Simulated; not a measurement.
**Cs$_{2}$SeBr$_{6}$, a known structure type with other elements, at an estimated volume**

```
Se Cs Br
1.0
     0.00000    5.34522    5.34522
     5.34522    0.00000    5.34522
     5.34522    5.34522    0.00000
Se Cs Br
1 2 6
Direct
  0.00000 0.00000 0.00000
  0.25000 0.25000 0.25000
  0.75000 0.75000 0.75000
  0.76500 0.23500 0.23500
  0.23500 0.76500 0.23500
  0.23500 0.76500 0.76500
  0.76500 0.23500 0.76500
  0.23500 0.23500 0.76500
  0.76500 0.76500 0.23500
```

Method: r2SCAN, no spin polarisation; PAW, plane waves to 500 eV, 4×4×4 Γ-centred mesh, fermi-dirac occupations (width 0.1 eV), atoms fixed.

- Electronic structure: The gap is 2.32 eV, indirect (the least direct gap found is 2.56 eV).
- Charges: Bader charges in e: Cs +0.86, Se +0.93, Br -0.44. In the mean Se gives up most and Br takes most.
- Forces: The largest is on Br7 (and as large on other atoms): 0.77 eV/Å, components (0.00, -0.77, 0.00). It makes 180° with the line to a nearest neighbour, Se1 at 2.51 Å, pointing away from it.
- Formation energy: -1.07 eV an atom against the elements' usual phases (free molecules for gases, crystals otherwise, with no correction for O₂ or N₂), so it is bound against them; other compounds may still compete. Relaxing would lower it.

Origin: a known structure type with other elements, at an estimated volume, so it need not be a known compound.

Cost: the run behind this (9 atoms in its input) needed 3.7 min (wall time) on one thread (processor not recorded). The program was a development build.
